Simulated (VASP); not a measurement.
# KTaO3 (001), KO below and TaO2 above, 4 units in VASP, part 2 of 5

How does KTaO3 (001), KO below and TaO2 above, 4 units behave as a surface?

VASP 6.6.1; PBE; plane waves and PAW (K_pv, O, Ta).

So far. Step 2 (Surface relaxation): The run used up its steps with a largest force of 0.14 eV/Å at its last finished step, so it is continued.

### Step 3. Going on with the relaxation

The relaxation goes on from where it stopped.

The input, INCAR:

```
SYSTEM = KTaO3
PREC = Normal
ENCUT = 400
EDIFF = 1E-05
NELM = 120
ISMEAR = -1
SIGMA = 0.03
LREAL = Auto
ALGO = Fast
GGA = PE
NBANDS = 80
LORBIT = 11
LWAVE = .FALSE.
LCHARG = .FALSE.
KPAR = 4
IBRION = 2
NSW = 40
ISIF = 2
EDIFFG = -0.03
POTIM = 0.25
MAXMIX = 40
IDIPOL = 3
LDIPOL = .TRUE.
DIPOL = 0.5 0.5 0.506
```

The input, POSCAR:

```
KTaO3
1.0
    3.9900000000      0.0000000000      0.0000000000
    0.0000000000      3.9900000000      0.0000000000
    0.0000000000      0.0000000000     31.9650000000
K O Ta
4 12 4
Direct
    0.0000000000      0.0000000000      0.2666540870
    0.0000000000      0.0000000000      0.3994639517
    0.0000000000      0.0000000000      0.5298906563
    0.0000000000      0.0000000000      0.6615592741
    0.5000000000      0.5000000000      0.2737797818
    0.0000000000      0.5000000000      0.3380240192
    0.5000000000      0.0000000000      0.3380240192
    0.5000000000      0.5000000000      0.4050313071
    0.0000000000      0.5000000000      0.4692461376
    0.5000000000      0.0000000000      0.4692461376
    0.5000000000      0.5000000000      0.5352823324
    0.0000000000      0.5000000000      0.5991331695
    0.5000000000      0.0000000000      0.5991331695
    0.5000000000      0.5000000000      0.6660519177
    0.0000000000      0.5000000000      0.7319163201
    0.5000000000      0.0000000000      0.7319163201
    0.5000000000      0.5000000000      0.3314366638
    0.5000000000      0.5000000000      0.4627310046
    0.5000000000      0.5000000000      0.5928635253
    0.5000000000      0.5000000000      0.7234402314
```

The input, KPOINTS:

```
Automatic mesh
0
Gamma
8 8 1
0 0 0
```

Potentials, in the order of the species: K_pv, O and Ta (PBE family, release 64).

Command:

```console
$ mpirun -np 4 vasp_std
```

Log:

```text
[... set-up lines as in an earlier step ...]
 entering main loop
       N       E                     dE             d eps       ncg     rms          rms(c)
DAV:   1     0.994400806661E+03    0.99440E+03   -0.47272E+04  2480   0.108E+03
DAV:   2    -0.688329232269E+02   -0.10632E+04   -0.10309E+04  3200   0.314E+02
DAV:   3    -0.194613512403E+03   -0.12578E+03   -0.12478E+03  2880   0.114E+02
DAV:   4    -0.198061062785E+03   -0.34476E+01   -0.34300E+01  3024   0.204E+01
DAV:   5    -0.198145513239E+03   -0.84450E-01   -0.84356E-01  3200   0.306E+00    0.679E+01
RMM:   6    -0.164129068247E+03    0.34016E+02   -0.13999E+02  2400   0.314E+01    0.270E+01
RMM:   7    -0.163294058254E+03    0.83501E+00   -0.10508E+01  2400   0.938E+00    0.144E+01
RMM:   8    -0.163008081126E+03    0.28598E+00   -0.35914E+00  2417   0.564E+00    0.246E+00
RMM:   9    -0.162984161066E+03    0.23920E-01   -0.74656E-01  2661   0.212E+00    0.918E-01
RMM:  10    -0.162959182031E+03    0.24979E-01   -0.10125E-01  2540   0.778E-01    0.582E-01
RMM:  11    -0.162941324112E+03    0.17858E-01   -0.30889E-02  2467   0.439E-01    0.329E-01
RMM:  12    -0.162937634993E+03    0.36891E-02   -0.10837E-02  2634   0.238E-01    0.214E-01
RMM:  13    -0.162933518557E+03    0.41164E-02   -0.40044E-03  2413   0.150E-01    0.679E-02
RMM:  14    -0.162933286207E+03    0.23235E-03   -0.23317E-03  2510   0.909E-02    0.582E-02
RMM:  15    -0.162934174590E+03   -0.88838E-03   -0.12069E-03  2449   0.655E-02    0.257E-02
RMM:  16    -0.162934581166E+03   -0.40658E-03   -0.59944E-04  2237   0.432E-02    0.181E-02
RMM:  17    -0.162935365975E+03   -0.78481E-03   -0.23168E-04  2121   0.287E-02    0.112E-02
RMM:  18    -0.162935559137E+03   -0.19316E-03   -0.54785E-05  1804   0.129E-02    0.872E-03
RMM:  19    -0.162935852670E+03   -0.29353E-03   -0.52788E-05  1796   0.128E-02    0.419E-03
RMM:  20    -0.162935938915E+03   -0.86245E-04   -0.17441E-05  1451   0.699E-03    0.320E-03
RMM:  21    -0.162936024315E+03   -0.85400E-04   -0.92976E-06  1460   0.602E-03    0.331E-03
RMM:  22    -0.162936051383E+03   -0.27068E-04   -0.27520E-06  1115   0.386E-03    0.127E-03
RMM:  23    -0.162936078769E+03   -0.27387E-04   -0.21569E-06  1329   0.437E-03    0.776E-04
RMM:  24    -0.162936092187E+03   -0.13417E-04   -0.10279E-06   914   0.282E-03    0.374E-04
RMM:  25    -0.162936095333E+03   -0.31468E-05   -0.38646E-07   812   0.232E-03
   1 F= -.16293610E+03 E0= -.16293610E+03  d E =-.162936E+03
 curvature:   0.00 expect dE= 0.000E+00 dE for cont linesearch  0.000E+00
 trial: gam= 0.00000 g(F)=  0.351E-02 g(S)=  0.000E+00 ort = 0.000E+00 (trialstep = 0.100E+01)
 search vector abs. value=  0.351E-02
 bond charge predicted
       N       E                     dE             d eps       ncg     rms          rms(c)
DAV:   1    -0.162937596386E+03   -0.15042E-02   -0.38096E-01  2784   0.219E+00    0.274E-01
RMM:   2    -0.162937687068E+03   -0.90682E-04   -0.96543E-03  2400   0.321E-01    0.246E-01
RMM:   3    -0.162937252893E+03    0.43417E-03   -0.11997E-03  2404   0.115E-01    0.885E-02
RMM:   4    -0.162937338808E+03   -0.85914E-04   -0.11197E-03  2394   0.894E-02    0.427E-02
RMM:   5    -0.162937424010E+03   -0.85202E-04   -0.17725E-04  2286   0.405E-02    0.150E-02
RMM:   6    -0.162937461195E+03   -0.37186E-04   -0.68109E-05  2012   0.230E-02    0.124E-02
RMM:   7    -0.162937511358E+03   -0.50162E-04   -0.18397E-05  1581   0.116E-02    0.471E-03
RMM:   8    -0.162937560940E+03   -0.49582E-04   -0.60512E-06  1497   0.668E-03    0.369E-03
RMM:   9    -0.162937583414E+03   -0.22474E-04   -0.24246E-06  1188   0.391E-03    0.135E-03
RMM:  10    -0.162937609244E+03   -0.25830E-04   -0.17021E-06  1135   0.329E-03    0.163E-03
RMM:  11    -0.162937616654E+03   -0.74106E-05   -0.67672E-07   926   0.271E-03
   2 F= -.16293762E+03 E0= -.16293762E+03  d E =-.152132E-02
[... from here on, the cycles between the ionic steps are left out ...]
   3 F= -.16293765E+03 E0= -.16293765E+03  d E =-.155363E-02
   4 F= -.16293914E+03 E0= -.16293914E+03  d E =-.148840E-02
   5 F= -.16294008E+03 E0= -.16294008E+03  d E =-.243349E-02
   6 F= -.16294090E+03 E0= -.16294090E+03  d E =-.815897E-03
   7 F= -.16294099E+03 E0= -.16294099E+03  d E =-.904707E-03
   8 F= -.16294167E+03 E0= -.16294167E+03  d E =-.682115E-03
   9 F= -.16294301E+03 E0= -.16294301E+03  d E =-.202494E-02
  10 F= -.16294253E+03 E0= -.16294253E+03  d E =-.154175E-02
  11 F= -.16294332E+03 E0= -.16294332E+03  d E =-.233499E-02
  12 F= -.16294388E+03 E0= -.16294388E+03  d E =-.555861E-03
  13 F= -.16294438E+03 E0= -.16294438E+03  d E =-.106196E-02
  14 F= -.16294401E+03 E0= -.16294401E+03  d E =-.689047E-03
  15 F= -.16294441E+03 E0= -.16294441E+03  d E =-.109231E-02
  16 F= -.16294515E+03 E0= -.16294515E+03  d E =-.738006E-03
  17 F= -.16294589E+03 E0= -.16294589E+03  d E =-.147390E-02
  18 F= -.16294708E+03 E0= -.16294708E+03  d E =-.119276E-02
  19 F= -.16294729E+03 E0= -.16294729E+03  d E =-.139975E-02
  20 F= -.16294738E+03 E0= -.16294738E+03  d E =-.148725E-02
  21 F= -.16294834E+03 E0= -.16294834E+03  d E =-.961451E-03
  22 F= -.16294966E+03 E0= -.16294966E+03  d E =-.228709E-02
  23 F= -.16295104E+03 E0= -.16295104E+03  d E =-.138018E-02
  24 F= -.16295124E+03 E0= -.16295124E+03  d E =-.157756E-02
  25 F= -.16295232E+03 E0= -.16295232E+03  d E =-.108030E-02
  26 F= -.16295268E+03 E0= -.16295268E+03  d E =-.143502E-02
  27 F= -.16295301E+03 E0= -.16295301E+03  d E =-.337900E-03
  28 F= -.16295303E+03 E0= -.16295303E+03  d E =-.358383E-03
  29 F= -.16295336E+03 E0= -.16295336E+03  d E =-.329706E-03
  30 F= -.16295358E+03 E0= -.16295358E+03  d E =-.549052E-03
 curvature:  -2.63 expect dE=-0.323E-03 dE for cont linesearch -0.870E-05
 ZBRENT: extrapolating
 opt :   2.8416  next Energy=  -162.953594 (dE=-0.560E-03)
 bond charge predicted
       N       E                     dE             d eps       ncg     rms          rms(c)
DAV:   1    -0.162953595812E+03   -0.16209E-04   -0.11942E-02  2592   0.381E-01    0.201E-02
RMM:   2    -0.162953606577E+03   -0.10765E-04   -0.19255E-04  2256   0.469E-02    0.946E-03
RMM:   3    -0.162953609565E+03   -0.29884E-05   -0.15257E-05  1551   0.134E-02
  31 F= -.16295361E+03 E0= -.16295361E+03  d E =-.575904E-03
 curvature:  -3.40 expect dE=-0.401E-03 dE for cont linesearch -0.555E-06
 trial: gam= 0.14433 g(F)=  0.118E-03 g(S)=  0.000E+00 ort = 0.123E-04 (trialstep = 0.140E+01)
 search vector abs. value=  0.141E-03
 reached required accuracy - stopping structural energy minimisation
```

Wall time 12 min (4 MPI ranks of Intel Xeon Platinum 8488C (Sapphire Rapids), shared host); peak memory 1.8 GiB; 47 min of CPU time.

OUTCAR, selected parts (step 3):

```text
The static configuration has the point symmetry C_4v.

 Found     15 irreducible k-points:

   NELECT =     120.0000    total number of electrons

 dipolmoment           0.000000      0.000000      0.170635 electrons x Angstroem

 E-fermi :  -1.1376

 k-point     1 :       0.0000    0.0000    0.0000
  band No.  band energies     occupation
    ...
     56      -2.8297      2.00000
     57      -2.7382      2.00000
     58      -2.7382      2.00000
     59      -2.6865      2.00000
     60      -2.6865      2.00000
     61      -0.0389      0.00000
     62       0.1394      0.00000
     63       0.2351      0.00000
     64       0.4329      0.00000
     65       1.1482      0.00000
    ...

 k-point     2 :       0.1250    0.0000    0.0000
  band No.  band energies     occupation
    ...
     56      -3.0361      2.00000
     57      -3.0035      2.00000
     58      -2.9373      2.00000
     59      -2.9113      2.00000
     60      -2.8937      2.00000
     61       0.4061      0.00000
     62       0.5870      0.00000
     63       0.6775      0.00000
     64       0.8739      0.00000
     65       1.1479      0.00000
    ...

  Total       -9.3674851     -9.3674851     -7.6096977      0.0000000      0.0000000      0.0000000
  in kB      -29.4926022    -29.4926022    -23.9583822      0.0000000      0.0000000      0.0000000
  external PRESSURE =     -27.6478622 kB  Pullay stress =       0.0000000 kB

 POSITION                                       TOTAL-FORCE (eV/Angst)
 -----------------------------------------------------------------------------------
      0.00000      0.00000      8.46284        -0.000000      0.000000     -0.022983
      0.00000      0.00000     12.70977        -0.000000      0.000000      0.005434
      0.00000      0.00000     16.95124        -0.000000     -0.000000     -0.028667
      0.00000      3.99000     21.20928        -0.000000     -0.000000     -0.004276
      1.99500      1.99500      8.67404        -0.000000      0.000000      0.013475
      3.99000      1.99500     10.72153        -0.000000      0.000000     -0.002529
      1.99500      3.99000     10.72153        -0.000000     -0.000000     -0.002529
      1.99500      1.99500     12.91401         0.000000      0.000000     -0.010653
      3.99000      1.99500     14.97844        -0.000000      0.000000      0.016860
      1.99500      0.00000     14.97844         0.000000      0.000000      0.016860
      1.99500      1.99500     17.14111        -0.000000      0.000000      0.001884
      0.00000      1.99500     19.21087         0.000000      0.000000      0.000622
      1.99500      0.00000     19.21087         0.000000      0.000000      0.000622
      1.99500      1.99500     21.35424        -0.000000     -0.000000      0.007636
      0.00000      1.99500     23.46815        -0.000000      0.000000      0.017313
      1.99500      0.00000     23.46815        -0.000000      0.000000      0.017313
      1.99500      1.99500     10.51702        -0.000000      0.000000      0.027797
      1.99500      1.99500     14.76675        -0.000000      0.000000     -0.006879
      1.99500      1.99500     18.99329        -0.000000     -0.000000     -0.025972
      1.99500      1.99500     23.18842         0.000000      0.000000     -0.021329
 -----------------------------------------------------------------------------------
    total drift:                                0.000000      0.000000     -0.035139

  FREE ENERGIE OF THE ION-ELECTRON SYSTEM (eV)
  ---------------------------------------------------
  free  energy   TOTEN  =      -162.9536095654 eV

  energy  without entropy=     -162.9536095654  energy(sigma->0) =     -162.95360957

 reached required accuracy - stopping structural energy minimisation

 vacuum level on the upper side and lower side of the slab         3.406         1.504

 total charge
# of ion       s       p       d       tot
------------------------------------------
    1        0.068   6.095   0.089   6.252
    2        0.086   6.166   0.119   6.372
    3        0.087   6.170   0.121   6.379
    4        0.087   6.169   0.121   6.378
    5        1.594   3.447   0.000   5.041
    6        1.585   3.517   0.000   5.101
    7        1.585   3.517   0.000   5.101
    8        1.591   3.481   0.000   5.071
    9        1.585   3.514   0.000   5.099
   10        1.585   3.514   0.000   5.099
   11        1.590   3.482   0.000   5.073
   12        1.585   3.513   0.000   5.098
   13        1.585   3.513   0.000   5.098
   14        1.591   3.485   0.000   5.076
   15        1.585   3.480   0.000   5.064
   16        1.585   3.480   0.000   5.064
   17        0.685   1.124   3.397   5.205
   18        0.675   1.120   3.357   5.153
   19        0.675   1.118   3.358   5.151
   20        0.672   1.042   3.374   5.089
--------------------------------------------------
tot         22.080  70.949  13.938 106.966

[... 7 parts as in an earlier step ...]

[... 6 further parts left out ...]
```

The gap is read on the k-mesh alone, so it is an upper bound where the band edges lie off the mesh. The data set Ta keeps the semicore shell frozen, which is cheaper and a little less accurate. The run keeps the 8 symmetry operations of its start, so it cannot find a distortion of lower symmetry.

The steps of the relaxation (22 of 31):

```tsv
step	energy less that of the first step (eV)	largest force (eV/Å)
1	0.0000	0.1431
2	-0.0015	0.1379
4	-0.0030	0.0867
5	-0.0040	0.1021
7	-0.0049	0.1504
8	-0.0056	0.1191
10	-0.0064	0.2567
11	-0.0072	0.1293
12	-0.0078	0.0925
14	-0.0079	0.2796
15	-0.0083	0.1404
17	-0.0098	0.1286
18	-0.0110	0.0857
20	-0.0113	0.1504
21	-0.0122	0.0998
22	-0.0136	0.1774
24	-0.0151	0.1367
25	-0.0162	0.0983
27	-0.0169	0.0802
28	-0.0169	0.0534
30	-0.0175	0.0322
31	-0.0175	0.0287
```

The atoms that moved most (Å):

```tsv
atom	dx	dy	dz	length
O7	0.000	0.000	-0.083	0.083
O6	0.000	0.000	-0.083	0.083
Ta17	0.000	0.000	-0.077	0.077
O5	0.000	0.000	-0.077	0.077
O16	0.000	0.000	0.072	0.072
O15	0.000	0.000	0.072	0.072
O14	0.000	0.000	0.064	0.064
Ta20	0.000	0.000	0.064	0.064
```

The relaxed structure:

```xyz
20
Lattice="3.9900 0.0000 0.0000 0.0000 3.9900 0.0000 0.0000 0.0000 31.9650" Properties=species:S:1:pos:R:3
K     0.0000    0.0000    8.4628
K     0.0000    0.0000   12.7098
K     0.0000    0.0000   16.9512
K     0.0000    0.0000   21.2093
O     1.9950    1.9950    8.6740
O     0.0000    1.9950   10.7215
O     1.9950    0.0000   10.7215
O     1.9950    1.9950   12.9140
O     0.0000    1.9950   14.9784
O     1.9950    0.0000   14.9784
O     1.9950    1.9950   17.1411
O     0.0000    1.9950   19.2109
O     1.9950    0.0000   19.2109
O     1.9950    1.9950   21.3542
O     0.0000    1.9950   23.4682
O     1.9950    0.0000   23.4682
Ta    1.9950    1.9950   10.5170
Ta    1.9950    1.9950   14.7668
Ta    1.9950    1.9950   18.9933
Ta    1.9950    1.9950   23.1884
```

This step gave:

```
electronic cycles                               : 211
electrons                                       : 120
free energy (TOTEN)                             : -162.9536 eV
Fermi energy                                    : -1.138 eV
labelled metallic, from the levels on this mesh : no
dipole moment                                   : 0, 0, 0.1706 e·Å
gap on the k-mesh                               : 1.775 eV
least direct gap on the k-mesh                  : 2.648 eV
```

The run ended after 31 ionic steps, 0.018 eV below its first step, once the forces on the free atoms met EDIFFG = -0.03.

Only the dipole across the slab is computed (IDIPOL = 3); zeros along the plane are no results.

VASP counts the dipole in electrons times Å, so a positive number points the physical dipole along −c.

(Part 2 of 5 ends here.)

[Lines on the potential files, build, host, timing and source positions are cut from VASP's logs without a mark.]

[Logs are printed without paths, hosts, clocks, repeated set-up lines and the standing remarks that a program may print on its own settings, such as how far it seeks lower states.]

[Hosts, paths, dates, database ids (printed as entryN), source tags and the programs' standing remarks are cut or masked in the printed files.]

[In band tables of VASP the shares of atoms and orbitals are scaled to a sum of 1 inside the atoms' spheres.]

[Runs that stopped without an error message from VASP are left out.]
